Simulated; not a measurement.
Input and output for BaHg: DFT, PBE, all-electron LAPW, scalar-relativistic.

The cell comes from a relaxation on PAW files under the same functional, begun from a database entry that needn't be the ground state.

Command: `dft run input.yaml --threads 1 --pin off --max-ram 2048MiB --backend cpu --events-out ev --progress --plain --runs-dir out` It took 33 s on 1 thread of Arm Neoverse V1 (shared host), peak memory 0.39 GiB.

```yaml
crystal:
  lattice:
    - [4.2046438237, 0.0, 0.0]
    - [0.0, 4.2046438237, 0.0]
    - [0.0, 0.0, 4.2046438237]
  atoms:
    - { symbol: Ba, position: [0.0, 0.0, 0.0] }
    - { symbol: Hg, position: [0.5, 0.5, 0.5] }
kpoints:
  mp_grid: { grid: [10, 10, 10] }
  band_path:
    path:
      - [0.0, 0.0, 0.0]
      - [0.0, 0.5, 0.0]
      - [0.5, 0.5, 0.0]
      - [0.0, 0.0, 0.0]
      - [0.5, 0.5, 0.5]
      - [0.0, 0.5, 0.0]
      - [0.5, 0.5, 0.5]
      - [0.5, 0.5, 0.0]
    npoints: 14
scf:
  occupations: { method: fermi_dirac, width: 0.05 }
hamiltonian:
  xc: pbe
  pseudopotentials: { kind: all_electron, lapw: { basis_error: 0.0005 } }
output:
  forces: true
  stress: true
  eigenvalues: true
  populations: true
```

Output:

```
Ba: projections on atomic orbitals take those of the free atom 1s2 2s2 2p6 3s2 3p6 3d10 4s2 4p6 4d10 5s2 5p6 6s2, of charge +0.00 (hamiltonian.pseudopotentials.projection_atoms)
Hg: projections on atomic orbitals take those of the free atom 1s2 2s2 2p6 3s2 3p6 3d10 4s2 4p6 4d10 4f14 5s2 5p6 5d10 6s2, of charge +0.00 (hamiltonian.pseudopotentials.projection_atoms)
LAPW: plane waves up to 6.006 Å⁻¹, error target 5.0e-4 eV per atom; small_component_spin mean_spin; Ba in spheres of 1.733 Å, 28 of its electrons in bands, Dirac shells []; Hg in spheres of 1.909 Å, 34 of its electrons in bands, Dirac shells [] (how accurate: hamiltonian.pseudopotentials.lapw.basis_error, Limitations)
Engine: dft
Pseudopotentials: kind: all_electron
Pseudopotential: Ba, LAPW, valence charge 28, lapw/all_electron/scalar/gaussian/Ba, Koelling and Harmon's equation, gaussian nucleus
Pseudopotential: Hg, LAPW, valence charge 34, lapw/all_electron/scalar/gaussian/Hg, Koelling and Harmon's equation, gaussian nucleus
Functional definition: PBE
  parameter kappa = 0.804
  parameter beta = 0.06672455060314922
  exchange = pbe_x(kappa = kappa, mu = beta*pi^2/3)
  correlation = pbe_c(beta = beta)
Crystal: 2 atoms, lattice volume = 74.334 Å³
Basis set: ecut = 137.43141525006848 eV, 257 PW (Γ), exchange–correlation at level 2
Bands: 38, of which v1, the nominal top of the filled ones, is band 31 counted from 1 (30 counted from 0)
Symmetry: 48 space group operations
Space group: Pm-3m (ITA 221), of the structure as read, at distance tolerance 4.2e-5 Å
k-points: 56 of 1000
Non-local potential: Ba, projectors of the file, none
Non-local potential: Hg, projectors of the file, none
Initial density: superposition of atomic densities (chi_scale 0.1, normalization cell, long waves kept (reshape's long-wave potential 0.00 eV rms))
Initial wavefunctions: plane waves of lowest kinetic energy (no species holds an atomic orbital)
Functional: x = pbe(κ = 0.804, μ = 0.2195149727645171), c = pbe(β = 0.06672455060314922)
iter 1 solved again at ethr=7.48e-5 eV; its pass at ethr=1.00e-1 eV (dr2=4.64e-2 eV) is discarded
SCF iter   1: F=—  HF=-755203.451210 eV  |F-HF|=—  |Δ(HF+E_count)|=         —  Δρ=5.93e-3  dr2=4.64e-2  ethr=7.48e-5  ⟨swp⟩=3.1  Hψ=13759  notcnv=0
preconditioner: auto → Kerker (q_TF=auto, 2.647 Å⁻¹)  [metal: Δε(μ)=0.009 eV  Ē_g=11.034 eV  σ=0.050 eV  W_gap=0.04  n_scr=26 (ndim 8)  ℏωp=19.3 eV  f_vac=0.000  D(μ)=1.70/eV (n_scr^D=6)]
SCF iter   2: F=—  HF=-755203.261728 eV  |F-HF|=—  |Δ(HF+E_count)|=   1.89e-1  Δρ=2.73e-3  dr2=7.25e-3  ethr=7.48e-5  ⟨swp⟩=3.0  Hψ=7602  notcnv=0
SCF iter   3: F=—  HF=-755203.227866 eV  |F-HF|=—  |Δ(HF+E_count)|=   3.39e-2  Δρ=2.32e-3  dr2=4.72e-3  ethr=1.17e-5  ⟨swp⟩=2.8  Hψ=6935  notcnv=0
SCF iter   4: F=—  HF=-755203.230176 eV  |F-HF|=—  |Δ(HF+E_count)|=   2.31e-3  Δρ=1.52e-3  dr2=2.16e-3  ethr=7.61e-6  ⟨swp⟩=2.8  Hψ=6909  notcnv=0
SCF iter   5: F=—  HF=-755203.232154 eV  |F-HF|=—  |Δ(HF+E_count)|=   1.98e-3  Δρ=6.28e-4  dr2=4.24e-4  ethr=3.48e-6  ⟨swp⟩=3.0  Hψ=6953  notcnv=0
iter 6 solved again at ethr=1.96e-8 eV; its pass at ethr=6.83e-7 eV (dr2=1.21e-5 eV) is discarded
SCF iter   6: F=—  HF=-755203.232519 eV  |F-HF|=—  |Δ(HF+E_count)|=   3.65e-4  Δρ=9.93e-5  dr2=1.21e-5  ethr=1.96e-8  ⟨swp⟩=2.0  Hψ=11364  notcnv=0
SCF iter   7: F=—  HF=-755203.232524 eV  |F-HF|=—  |Δ(HF+E_count)|=   5.03e-6  Δρ=3.52e-5  dr2=2.37e-6  ethr=1.96e-8  ⟨swp⟩=3.0  Hψ=7028  notcnv=0
SCF iter   8: F=—  HF=-755203.232522 eV  |F-HF|=—  |Δ(HF+E_count)|=   1.69e-6  Δρ=2.68e-5  dr2=1.32e-6  ethr=3.82e-9  ⟨swp⟩=2.0  Hψ=6852  notcnv=0
SCF iter   9: F=—  HF=-755203.232523 eV  |F-HF|=—  |Δ(HF+E_count)|=   2.90e-7  Δρ=1.01e-5  dr2=2.56e-7  ethr=2.13e-9  ⟨swp⟩=2.1  Hψ=6855  notcnv=0
SCF iter  10: F=-755203.232522 eV  HF=-755203.232522 eV  |F-HF|=1.16e-9  |Δ(HF+E_count)|=   1.50e-7  Δρ=3.40e-6  dr2=2.05e-8  ethr=4.13e-10  ⟨swp⟩=2.1  Hψ=6857  notcnv=0
SCF 1 converged in 10 iterations: F = -755203.232522 eV  dr2 = 2.05e-8
NSCF: frozen V_eff on 99 k-points
SCF converged after 10 iterations
Free energy (F): -755203.232522 eV
Harris-Foulkes:  -755203.232522 eV  (|F-HF|=1.16e-9)
Internal energy: -755203.219263 eV  (E = F + TS)
E sigma→0 (E₀):  -755203.225893 eV
Entropy (-TS):   -0.013260 eV (-6.630 meV/atom)
Fermi energy:    12.466918 eV
--- Per-component energies (eV) ---
  E_band       = -3734.865877
  E_kinetic    = 846609.220190
  E_xc         = -15528.880155
  E_electrostatic = -1586283.559298  (all electrons and nuclei)
  E_smearing   = -0.013260  (= −TS)
  E_closure    = 0.000000  (closes the sum)
  E_atoms      = -755200.072481  (free atoms, spherical and without spin; not in F)
  Σ components = -755203.232522   (vs F -755203.232522, Δ=0.00e0)
  Basis errors (estimates in eV, not in F): energy 1.6e-4 per atom: plane waves 1.4e-4 (7.1e-5 summed), levels above the bands 3.4e-51, relativity 5.9e-9, radial functions 2.0e-5, core shells 3.4e-10; eigenvalues (radial functions only) 2.4e-6; not estimated: angular momenta, meshes, grids; target (lapw.basis_error) 5.0e-4; muffin-tin radii Ba 1.733 Å, Hg 1.909 Å
--- Forces (eV/Å), atoms counted from 1 ---
  atom   1  Ba    -0.00000000     0.00000000     0.00000000
  atom   2  Hg    -0.00000000     0.00000000     0.00000000
  max |Σ_I F_I| component: 6.80e-30 eV/Å
--- Stress (GPa, compression-positive) ---
        0.003323       0.000000       0.000000
        0.000000       0.003323       0.000000
        0.000000       0.000000       0.003323
  P = ⅓ Tr σ = 0.0033 GPa (0.033 kbar)
--- Band table (eV; the first three rows and the last of 56) ---
  k-point 0: bands = ["-225.9284", "-163.0470", "-163.0470", "-163.0470", "-102.6937", "-80.6972", "-80.6945", "-80.6945", "-80.6945", "-80.6924", "-80.6924", "-80.6924", "-71.8273", "-71.8273", "-71.8222", "-71.8222", "-71.8222", "-51.1137", "-51.1137", "-51.1137", "-15.9969", "-1.0226", "-1.0226", "-1.0226", "5.3069", "5.3069", "5.5121", "5.5121", "5.5121", "6.4281", "13.3193", "13.3193", "16.0634", "16.0634", "16.0634", "17.1851", "17.1851", "17.1851"]
  k-point 1: bands = ["-225.9284", "-163.0470", "-163.0470", "-163.0470", "-102.6937", "-80.6972", "-80.6945", "-80.6945", "-80.6945", "-80.6924", "-80.6924", "-80.6924", "-71.8273", "-71.8273", "-71.8222", "-71.8222", "-71.8222", "-51.1137", "-51.1137", "-51.1137", "-15.9939", "-1.0754", "-1.0196", "-1.0196", "5.3111", "5.3312", "5.5114", "5.5114", "5.5137", "6.5460", "13.2841", "13.3327", "15.5854", "15.6605", "15.6605", "17.1791", "17.5707", "17.5707"]
  k-point 2: bands = ["-225.9284", "-163.0470", "-163.0470", "-163.0470", "-102.6937", "-80.6972", "-80.6945", "-80.6945", "-80.6945", "-80.6924", "-80.6924", "-80.6924", "-71.8273", "-71.8273", "-71.8222", "-71.8222", "-71.8222", "-51.1137", "-51.1136", "-51.1136", "-15.9861", "-1.2091", "-1.0115", "-1.0115", "5.3222", "5.3941", "5.5100", "5.5100", "5.5180", "6.8793", "12.8399", "13.3692", "15.0379", "15.0379", "15.3584", "17.1632", "18.1404", "18.1404"]
  k-point 55: bands = ["-225.9284", "-163.0470", "-163.0470", "-163.0470", "-102.6937", "-80.6972", "-80.6945", "-80.6945", "-80.6945", "-80.6924", "-80.6924", "-80.6924", "-71.8273", "-71.8273", "-71.8222", "-71.8222", "-71.8222", "-51.1139", "-51.1139", "-51.1139", "-15.9081", "-1.3726", "-1.3726", "-1.3726", "5.4890", "5.4890", "5.4890", "5.6920", "5.6920", "9.4656", "11.3443", "11.3443", "11.3443", "17.8746", "17.8746", "17.8746", "18.5643", "18.5643"]
--- Löwdin populations: 2 sites ---
  site symbol       q [e]
     0     Ba     55.1499
     1     Hg     79.7413
  spilling = 0.008153 (of n_electrons = 136.000000)
```

populations.tsv:

```
# site	symbol	l	j	q
# orbitals = lowdin
# n_electrons = 136.000000
# spilling = 0.008153
# projection_atom_Ba: 1s2 2s2 2p6 3s2 3p6 3d10 4s2 4p6 4d10 5s2 5p6 6s2
# projection_atom_Hg: 1s2 2s2 2p6 3s2 3p6 3d10 4s2 4p6 4d10 4f14 5s2 5p6 5d10 6s2
0	Ba	0_1S	-	2.000000
0	Ba	0_2S	-	1.999995
0	Ba	0_3S	-	1.999935
0	Ba	0_4S	-	1.999265
0	Ba	0_5S	-	1.988461
0	Ba	0_6S	-	1.172243
0	Ba	1_2P	-	6.000000
0	Ba	1_3P	-	5.999999
0	Ba	1_4P	-	5.999959
0	Ba	1_5P	-	5.990099
0	Ba	2_3D	-	10.000000
0	Ba	2_4D	-	9.999992
1	Hg	0_1S	-	2.000000
1	Hg	0_2S	-	1.999997
1	Hg	0_3S	-	1.999962
1	Hg	0_4S	-	1.999639
1	Hg	0_5S	-	1.995557
1	Hg	0_6S	-	1.771275
1	Hg	1_2P	-	6.000000
1	Hg	1_3P	-	6.000000
1	Hg	1_4P	-	5.999989
1	Hg	1_5P	-	5.999026
1	Hg	2_3D	-	10.000000
1	Hg	2_4D	-	9.999999
1	Hg	2_5D	-	9.975859
1	Hg	3_4F	-	14.000000
```

Spin–orbit coupling is left out, which matters for the heavy atoms.
